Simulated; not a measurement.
The calculation used an electronic-structure code, DFT PBE, scalar-relativistic, plane waves, PAW. All cells share a 420 eV cutoff and Γ-centred k meshes spaced at most about 0.3 Å⁻¹ (2π included). No spin polarisation.

The zero of energy is the elements' standard structures at the same level; no fitted shifts are applied. The references include black phosphorus.

These are static total energies at zero pressure. Kohn–Sham gaps at this level usually fall short of measured ones. The reference forms of As and P are held partly by dispersion forces, which this level lacks.

The competitors are the elements and 5 reference phases of this chemical system (from databases or known types: AsP, Ga2AsP, Ga3As, GaAs, GaP), relaxed at the same level; other known phases may be missing.

Problem. Find a crystal containing Ga, As and P that lies within 0.1 eV/atom of the hull of database phases or under it, with a gap near 1.2 eV.

Solution. Ga₄AsP₃, space group P-4m2 (No. 115), at -0.406 eV/atom against the elements, with a gap of 1.16 eV on its mesh. Around Ga on its first site lie 2 P at 2.39 Å and 2 As at 2.46 Å; Ga on its second site is surrounded by 4 P at 2.39–2.40 Å; P on a site of symmetry -4m2 has 4 Ga at 2.39 Å; As is surrounded by 4 Ga at 2.46 Å; 1 more site not described.

```xyz
8
Lattice="3.9347 0.0000 0.0000 0.0000 3.9347 0.0000 0.0000 0.0000 11.1296" Properties=species:S:1:pos:R:3 pbc="T T T"
Ga    1.9673    0.0000    9.6601
Ga    0.0000    1.9673    6.9289
Ga    1.9673    0.0000    4.2007
Ga    0.0000    1.9673    1.4695
P     0.0000    0.0000    5.5648
P     1.9673    1.9673    2.8342
P     1.9673    1.9673    8.2954
As    0.0000    0.0000    0.0000
```

The lowest competing mixture:

```tsv
phase	space group	source	share of atoms	ΔE_f (eV/atom)
GaAs	F-43m (No. 216)	COD	0.2500	-0.352
GaP	F-43m (No. 216)	Materials Project	0.7500	-0.432
```

The candidate lies level with it within the noise. The candidate matches no cell in the subsets of the Crystallography Open Database and the Materials Project at hand. Checks: phonons real on a 2×2×1 q mesh, imaginary between its points (to 19i cm⁻¹, which can come from the interpolation). Other answers may fit too; this one was computed.
